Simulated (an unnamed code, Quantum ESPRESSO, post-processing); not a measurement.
# silicene, 1 layer: capacitance across a vacuum gap, part 3 of 5

Wanted: the capacitance of silicene, 1 layer by the effective screening medium.

Quantum ESPRESSO 7.5; plane-wave DFT, PBE, GBRV ultrasoft pseudopotentials; geometry by the unnamed code with PAW datasets.

So far. Step 3 (Ground state: charge -0.0389 e): Gauss's law asks for a slope of 180.95 q/A = -0.543 eV/Å in the gap; the run gives -0.541. Step 4 (SCF with pw.x: charge -0.0195 e): The electrode's potential over the Fermi level goes from 2.407 to 3.438 eV, the far face's from 4.330 to 4.409 eV.

**5. Ground state**

The input, q2.in:

```
&control
  prefix = 'q2'
  outdir = './out'
  pseudo_dir = './pseudo'
  calculation = 'scf'
  tprnfor = .true.
/
&system
  ibrav = 0
  nat = 2
  ntyp = 1
  ecutwfc = 40
  ecutrho = 200
  occupations = 'smearing'
  smearing = 'fd'
  degauss = 0.004
  assume_isolated = 'esm'
  esm_bc = 'bc3'
  tot_charge = 0.0
/
&electrons
  conv_thr = 1e-08
  mixing_beta = 0.4
  electron_maxstep = 120
  mixing_mode = 'local-TF'
  startingpot = 'file'
/
ATOMIC_SPECIES
  Si  28.0850  si_pbe_v1.uspp.F.UPF
CELL_PARAMETERS angstrom
  3.86999999997357 0.00000000000000 0.00000000000000
  -1.93499999998679 3.35151831262289 0.00000000000000
  0.00000000000000 0.00000000000000 16.45000000000000
ATOMIC_POSITIONS crystal
  Si  0.666666666667 0.333333333333 0.168693009069
  Si  0.333333333333 0.666666666667 0.196048632269
K_POINTS automatic
  54 54 1 0 0 0
```

The run is started by

```console
$ cp -r out/q1.save out/q2.save
$ OMP_NUM_THREADS=1 mpirun -n 4 pw.x -nk 4 -in q2.in > q2.out
```

Output:

```text
[banner, memory and clock lines left out]
Program PWSCF v.7.5 starts
[...]
Message from routine setup:
[...]
number of electrons       =         8.00
     number of Kohn-Sham states=            8
     kinetic-energy cutoff     =      40.0000  Ry
     charge density cutoff     =     200.0000  Ry
[...]
number of k points=   271  Fermi-Dirac smearing, width (Ry)=  0.0040
[...]
Dense  grid:    68959 G-vectors     FFT dimensions: (  36,  36, 144)
[...]
The initial density is read from file :
[...]
negative rho (up, down):  7.457E-04 0.000E+00
     Starting wfcs are    8 randomized atomic wfcs
[...]
negative rho (up, down):  8.614E-04 0.000E+00
[...]
estimated scf accuracy    <       0.00255463 Ry
[...]
negative rho (up, down):  1.088E-03 0.000E+00
[...]
estimated scf accuracy    <       0.00125709 Ry
[...]
negative rho (up, down):  9.629E-04 0.000E+00
[...]
estimated scf accuracy    <       0.00013149 Ry
[...]
negative rho (up, down):  8.301E-04 0.000E+00
[...]
estimated scf accuracy    <       0.00009304 Ry
[...]
negative rho (up, down):  4.680E-04 0.000E+00
[...]
estimated scf accuracy    <       0.00006452 Ry
[...]
negative rho (up, down):  4.070E-04 0.000E+00
[...]
estimated scf accuracy    <       0.00003307 Ry
[...]
negative rho (up, down):  3.960E-04 0.000E+00
[...]
estimated scf accuracy    <       0.00001752 Ry
[...]
negative rho (up, down):  5.223E-04 0.000E+00
[...]
estimated scf accuracy    <       0.00000681 Ry
[...]
negative rho (up, down):  5.735E-04 0.000E+00
[...]
estimated scf accuracy    <       0.00000223 Ry
[...]
negative rho (up, down):  7.005E-04 0.000E+00
[...]
estimated scf accuracy    <       0.00000053 Ry
[...]
negative rho (up, down):  7.330E-04 0.000E+00
[...]
estimated scf accuracy    <       0.00000026 Ry
[...]
negative rho (up, down):  7.564E-04 0.000E+00
[...]
estimated scf accuracy    <       0.00000008 Ry
[...]
negative rho (up, down):  7.453E-04 0.000E+00
[...]
estimated scf accuracy    <       0.00000006 Ry
[...]
negative rho (up, down):  7.579E-04 0.000E+00
[...]
estimated scf accuracy    <       0.00000004 Ry
[...]
negative rho (up, down):  7.621E-04 0.000E+00
[...]
the Fermi energy is    -4.6005 ev
!    total energy              =     -19.09946816 Ry
     estimated scf accuracy    <          8.6E-09 Ry
     smearing contrib. (-TS)   =      -0.00004455 Ry
     internal energy E=F+TS    =     -19.09942361 Ry
[...]
one-electron contribution =    -313.30551124 Ry
     hartree contribution      =     157.07283198 Ry
     xc contribution           =      -8.45667707 Ry
     ewald contribution        =     145.58993272 Ry
     convergence has been achieved in  15 iterations
     negative rho (up, down):  7.621E-04 0.000E+00
[...]
Total force =     0.000128     Total SCF correction =     0.000114
[...]
```

Read from the output:

```
Fermi energy                                                   : -4.601 eV
vacuum line at the lower end of the cell, over the Fermi level : 4.603 eV
slope of the potential above                                   : 7.63e-4 eV/Å
vacuum line at the upper end of the cell, over the Fermi level : 4.601 eV
```

The run needed 15 iterations to bring the estimated error under 1e-08 Ry.

The electrode's potential over the Fermi level goes from 3.438 to 4.601 eV, the far face's from 4.409 to 4.603 eV.

**6. SCF with pw.x: charge 0.0195 e**

q3.in is the input of step 5 with these lines changed:

```diff
@@ -1,3 +1,3 @@
 &control
-  prefix = 'q2'
+  prefix = 'q3'
   outdir = './out'
@@ -18,3 +18,3 @@
   esm_bc = 'bc3'
-  tot_charge = 0.0
+  tot_charge = 0.0195
 /
```

The run is started by

```console
$ cp -r out/q2.save out/q3.save
$ OMP_NUM_THREADS=1 mpirun -n 4 pw.x -nk 4 -in q3.in > q3.out
```

Output:

```text
[banner, memory and clock lines left out]
Program PWSCF v.7.5 starts
[...]
Message from routine setup:
[...]
number of electrons       =         7.98
     number of Kohn-Sham states=            8
     kinetic-energy cutoff     =      40.0000  Ry
     charge density cutoff     =     200.0000  Ry
[...]
number of k points=   271  Fermi-Dirac smearing, width (Ry)=  0.0040
[...]
Dense  grid:    68959 G-vectors     FFT dimensions: (  36,  36, 144)
[...]
The initial density is read from file :
[...]
negative rho (up, down):  7.603E-04 0.000E+00
     Starting wfcs are    8 randomized atomic wfcs
[...]
negative rho (up, down):  8.637E-04 0.000E+00
[...]
estimated scf accuracy    <       0.00235812 Ry
[...]
negative rho (up, down):  1.048E-03 0.000E+00
[...]
estimated scf accuracy    <       0.00117502 Ry
[...]
negative rho (up, down):  9.185E-04 0.000E+00
[...]
estimated scf accuracy    <       0.00011243 Ry
[...]
negative rho (up, down):  7.827E-04 0.000E+00
[...]
estimated scf accuracy    <       0.00009164 Ry
[...]
negative rho (up, down):  4.569E-04 0.000E+00
[...]
estimated scf accuracy    <       0.00006321 Ry
[...]
negative rho (up, down):  4.028E-04 0.000E+00
[...]
estimated scf accuracy    <       0.00003215 Ry
[...]
negative rho (up, down):  4.040E-04 0.000E+00
[...]
estimated scf accuracy    <       0.00001797 Ry
[...]
negative rho (up, down):  5.180E-04 0.000E+00
[...]
estimated scf accuracy    <       0.00000630 Ry
[...]
negative rho (up, down):  6.428E-04 0.000E+00
[...]
estimated scf accuracy    <       0.00000222 Ry
[...]
negative rho (up, down):  6.885E-04 0.000E+00
[...]
estimated scf accuracy    <       0.00000061 Ry
[...]
negative rho (up, down):  7.491E-04 0.000E+00
[...]
estimated scf accuracy    <       0.00000043 Ry
[...]
negative rho (up, down):  7.559E-04 0.000E+00
[...]
estimated scf accuracy    <       0.00000035 Ry
[...]
negative rho (up, down):  7.604E-04 0.000E+00
[...]
estimated scf accuracy    <       0.00000017 Ry
[...]
negative rho (up, down):  7.718E-04 0.000E+00
[...]
estimated scf accuracy    <       0.00000011 Ry
[...]
negative rho (up, down):  7.719E-04 0.000E+00
[...]
estimated scf accuracy    <       0.00000001 Ry
[...]
negative rho (up, down):  7.752E-04 0.000E+00
[...]
the Fermi energy is    -5.7847 ev
!    total energy              =     -19.09198577 Ry
     estimated scf accuracy    <          1.0E-09 Ry
     smearing contrib. (-TS)   =      -0.00010927 Ry
     internal energy E=F+TS    =     -19.09187651 Ry
[...]
one-electron contribution =    -312.72958285 Ry
     hartree contribution      =     156.49514360 Ry
     xc contribution           =      -8.44736997 Ry
     ewald contribution        =     145.58993272 Ry
     convergence has been achieved in  16 iterations
     negative rho (up, down):  7.752E-04 0.000E+00
[...]
Total force =     0.000168     Total SCF correction =     0.000046
[...]
```

Numbers from this step:

- Fermi energy: -5.785 eV
- vacuum line at the lower end of the cell, over the Fermi level: 4.804 eV
- slope of the potential above: 0.2726 eV/Å
- vacuum line at the upper end of the cell, over the Fermi level: 5.785 eV

The electrode's potential over the Fermi level goes from 4.601 to 5.785 eV, the far face's from 4.603 to 4.804 eV.

**7. Ground state: charge 0.0389 e**

q4.in is the input of step 6 with these lines changed:

```diff
@@ -1,3 +1,3 @@
 &control
-  prefix = 'q3'
+  prefix = 'q4'
   outdir = './out'
@@ -18,3 +18,3 @@
   esm_bc = 'bc3'
-  tot_charge = 0.0195
+  tot_charge = 0.0389
 /
```

The run is started by

```console
$ cp -r out/q3.save out/q4.save
$ OMP_NUM_THREADS=1 mpirun -n 4 pw.x -nk 4 -in q4.in > q4.out
```

Output:

```text
[banner, memory and clock lines left out]
Program PWSCF v.7.5 starts
[...]
Message from routine setup:
[...]
number of electrons       =         7.96
     number of Kohn-Sham states=            8
     kinetic-energy cutoff     =      40.0000  Ry
     charge density cutoff     =     200.0000  Ry
[...]
number of k points=   271  Fermi-Dirac smearing, width (Ry)=  0.0040
[...]
Dense  grid:    68959 G-vectors     FFT dimensions: (  36,  36, 144)
[...]
The initial density is read from file :
[...]
negative rho (up, down):  7.733E-04 0.000E+00
     Starting wfcs are    8 randomized atomic wfcs
[...]
negative rho (up, down):  8.732E-04 0.000E+00
[...]
estimated scf accuracy    <       0.00219747 Ry
[...]
negative rho (up, down):  1.026E-03 0.000E+00
[...]
estimated scf accuracy    <       0.00111938 Ry
[...]
negative rho (up, down):  9.032E-04 0.000E+00
[...]
estimated scf accuracy    <       0.00010448 Ry
[...]
negative rho (up, down):  7.638E-04 0.000E+00
[...]
estimated scf accuracy    <       0.00008955 Ry
[...]
negative rho (up, down):  4.736E-04 0.000E+00
[...]
estimated scf accuracy    <       0.00006034 Ry
[...]
negative rho (up, down):  4.222E-04 0.000E+00
[...]
estimated scf accuracy    <       0.00003073 Ry
[...]
negative rho (up, down):  4.322E-04 0.000E+00
[...]
estimated scf accuracy    <       0.00001654 Ry
[...]
negative rho (up, down):  5.749E-04 0.000E+00
[...]
estimated scf accuracy    <       0.00000319 Ry
[...]
negative rho (up, down):  6.606E-04 0.000E+00
[...]
estimated scf accuracy    <       0.00000286 Ry
[...]
negative rho (up, down):  7.294E-04 0.000E+00
[...]
estimated scf accuracy    <       0.00000035 Ry
[...]
negative rho (up, down):  7.265E-04 0.000E+00
[...]
estimated scf accuracy    <       0.00000014 Ry
[...]
negative rho (up, down):  7.732E-04 0.000E+00
[...]
estimated scf accuracy    <       0.00000017 Ry
[...]
negative rho (up, down):  7.801E-04 0.000E+00
[...]
estimated scf accuracy    <       0.00000003 Ry
[...]
negative rho (up, down):  7.817E-04 0.000E+00
[...]
estimated scf accuracy    <       0.00000001 Ry
[...]
negative rho (up, down):  7.866E-04 0.000E+00
[...]
the Fermi energy is    -6.8591 ev
!    total energy              =     -19.08296053 Ry
     estimated scf accuracy    <          4.4E-09 Ry
     smearing contrib. (-TS)   =      -0.00016148 Ry
     internal energy E=F+TS    =     -19.08279905 Ry
[...]
one-electron contribution =    -312.15147080 Ry
     hartree contribution      =     155.91668786 Ry
     xc contribution           =      -8.43794882 Ry
     ewald contribution        =     145.58993272 Ry
     convergence has been achieved in  15 iterations
     negative rho (up, down):  7.866E-04 0.000E+00
[...]
Total force =     0.000321     Total SCF correction =     0.000120
[...]
```

This step gave:

```
Fermi energy                                                   : -6.859 eV
vacuum line at the lower end of the cell, over the Fermi level : 4.893 eV
slope of the potential above                                   : 0.5430 eV/Å
vacuum line at the upper end of the cell, over the Fermi level : 6.859 eV
```

The electrode's potential over the Fermi level goes from 5.785 to 6.859 eV, the far face's from 4.804 to 4.893 eV.

**8. SCF with pw.x: charge 0.0778 e**

q5.in is the input of step 7 with these lines changed:

```diff
@@ -1,3 +1,3 @@
 &control
-  prefix = 'q4'
+  prefix = 'q5'
   outdir = './out'
@@ -18,3 +18,3 @@
   esm_bc = 'bc3'
-  tot_charge = 0.0389
+  tot_charge = 0.0778
 /
```

The run is started by

```console
$ cp -r out/q4.save out/q5.save
$ OMP_NUM_THREADS=1 mpirun -n 4 pw.x -nk 4 -in q5.in > q5.out
```

Output:

```text
[banner, memory and clock lines left out]
Program PWSCF v.7.5 starts
[...]
Message from routine setup:
[...]
number of electrons       =         7.92
     number of Kohn-Sham states=            8
     kinetic-energy cutoff     =      40.0000  Ry
     charge density cutoff     =     200.0000  Ry
[...]
number of k points=   271  Fermi-Dirac smearing, width (Ry)=  0.0040
[...]
Dense  grid:    68959 G-vectors     FFT dimensions: (  36,  36, 144)
[...]
The initial density is read from file :
[...]
negative rho (up, down):  7.828E-04 0.000E+00
     Starting wfcs are    8 randomized atomic wfcs
[...]
negative rho (up, down):  8.477E-04 0.000E+00
[...]
estimated scf accuracy    <       0.00812270 Ry
[...]
negative rho (up, down):  1.308E-03 0.000E+00
[...]
estimated scf accuracy    <       0.00420039 Ry
[...]
negative rho (up, down):  1.057E-03 0.000E+00
[...]
estimated scf accuracy    <       0.00041620 Ry
[...]
negative rho (up, down):  8.956E-04 0.000E+00
[...]
estimated scf accuracy    <       0.00015389 Ry
[...]
negative rho (up, down):  3.186E-04 0.000E+00
[...]
estimated scf accuracy    <       0.00013859 Ry
[...]
negative rho (up, down):  3.063E-04 0.000E+00
[...]
estimated scf accuracy    <       0.00004925 Ry
[...]
negative rho (up, down):  3.893E-04 0.000E+00
[...]
estimated scf accuracy    <       0.00003070 Ry
[...]
negative rho (up, down):  5.364E-04 0.000E+00
[...]
estimated scf accuracy    <       0.00000728 Ry
[...]
negative rho (up, down):  7.042E-04 0.000E+00
[...]
estimated scf accuracy    <       0.00000203 Ry
[...]
negative rho (up, down):  7.598E-04 0.000E+00
[...]
estimated scf accuracy    <       0.00000452 Ry
[...]
negative rho (up, down):  7.668E-04 0.000E+00
[...]
estimated scf accuracy    <       0.00000084 Ry
[...]
negative rho (up, down):  7.891E-04 0.000E+00
[...]
estimated scf accuracy    <       0.00000020 Ry
[...]
negative rho (up, down):  7.991E-04 0.000E+00
[...]
estimated scf accuracy    <       0.00000010 Ry
[...]
negative rho (up, down):  8.022E-04 0.000E+00
[...]
estimated scf accuracy    <       0.00000001 Ry
[...]
negative rho (up, down):  8.017E-04 0.000E+00
[...]
estimated scf accuracy    <       0.00000001 Ry
[...]
negative rho (up, down):  8.080E-04 0.000E+00
[...]
the Fermi energy is    -8.9706 ev
!    total energy              =     -19.06031678 Ry
     estimated scf accuracy    <          2.0E-09 Ry
     smearing contrib. (-TS)   =      -0.00024191 Ry
     internal energy E=F+TS    =     -19.06007487 Ry
[...]
one-electron contribution =    -310.97518497 Ry
     hartree contribution      =     154.74383694 Ry
     xc contribution           =      -8.41865955 Ry
     ewald contribution        =     145.58993272 Ry
     convergence has been achieved in  16 iterations
     negative rho (up, down):  8.080E-04 0.000E+00
[...]
Total force =     0.001208     Total SCF correction =     0.000032
[...]
```

Read from the output:

| Property | Result |
| --- | --- |
| Fermi energy | -8.971 eV |
| vacuum line at the lower end of the cell, over the Fermi level | 4.994 eV |
| slope of the potential above | 1.085 eV/Å |
| vacuum line at the upper end of the cell, over the Fermi level | 8.970 eV |

The electrode's potential over the Fermi level goes from 6.859 to 8.970 eV, the far face's from 4.893 to 4.994 eV.

Gauss's law asks for a slope of 180.95 q/A = 1.085 eV/Å in the gap; the run gives 1.085.

Each curve counts from the Fermi level of its own run.

The runs together. Potential energy against z:

| z (Å) | potential at -0.0389 e (eV) | potential at -0.0195 e (eV) | potential at 0 e (eV) | potential at 0.0195 e (eV) | potential at 0.0389 e (eV) | potential at 0.0778 e (eV) |
| --- | --- | --- | --- | --- | --- | --- |
| -8 | 4.33 | 4.41 | 4.60 | 4.80 | 4.89 | 4.99 |
| -7 | 4.33 | 4.41 | 4.60 | 4.80 | 4.89 | 4.99 |
| -6 | 4.33 | 4.41 | 4.60 | 4.80 | 4.89 | 4.99 |
| -5 | 4.33 | 4.41 | 4.60 | 4.80 | 4.89 | 4.99 |
| -4 | 4.33 | 4.41 | 4.60 | 4.80 | 4.89 | 4.99 |
| -3 | 4.33 | 4.41 | 4.60 | 4.80 | 4.89 | 4.99 |
| -2 | 4.33 | 4.41 | 4.60 | 4.80 | 4.89 | 4.99 |
| -1 | 4.33 | 4.41 | 4.60 | 4.80 | 4.89 | 4.99 |
| 0 | 4.31 | 4.39 | 4.58 | 4.78 | 4.87 | 4.97 |
| 1 | 3.98 | 4.06 | 4.25 | 4.45 | 4.54 | 4.63 |
| 2 | -0.532 | -0.461 | -0.275 | -0.0824 | -0.00237 | 0.0830 |
| 3 | -14.8 | -14.7 | -14.5 | -14.3 | -14.2 | -14.1 |
| 4 | -0.535 | -0.455 | -0.259 | -0.0536 | 0.0385 | 0.155 |
| 5 | 3.72 | 3.92 | 4.25 | 4.59 | 4.81 | 5.22 |
| 6 | 3.58 | 4.02 | 4.58 | 5.16 | 5.64 | 6.55 |
| 7 | 3.07 | 3.77 | 4.60 | 5.45 | 6.19 | 7.64 |
| 8 | 2.53 | 3.50 | 4.60 | 5.72 | 6.74 | 8.72 |

**9. Potential against charge, and the capacitance**

Read from the output:

| Quantity | Value |
| --- | --- |
| mean capacitance (straight-line fit) | 2.176 μF/cm² |
| effective gap ε₀/C | 4.070 Å |

The electrode's potential less the Fermi level by charge of the slab:

| charge of the slab (1e13 e/cm²) | electrode's potential less the Fermi level (eV) |
| --- | --- |
| -3.00 | 2.41 |
| -1.50 | 3.44 |
| 0.00 | 4.60 |
| 1.50 | 5.78 |
| 3.00 | 6.86 |
| 6.00 | 8.97 |

Table of differential capacitance by charge of the slab:

| charge of the slab (1e13 e/cm²) | differential capacitance (μF/cm²) |
| --- | --- |
| -2.25 | 2.32 |
| -0.75 | 2.07 |
| 0.75 | 2.03 |
| 2.25 | 2.23 |
| 4.50 | 2.28 |

(Continued in part 4 of 5.)

[Logs are printed without paths, hosts, clocks, repeated set-up lines and the standing remarks that a program may print on its own settings, such as how far it seeks lower states.]

[Hosts, paths, dates, database ids (printed as entryN), source tags and the programs' standing remarks are cut or masked in the printed files.]

[Maps of the electrostatic potential energy from the unnamed code leave out the sawtooth potential of an applied field or a dipole correction, so their vacuum need not be flat; planar profiles and work functions include it.]
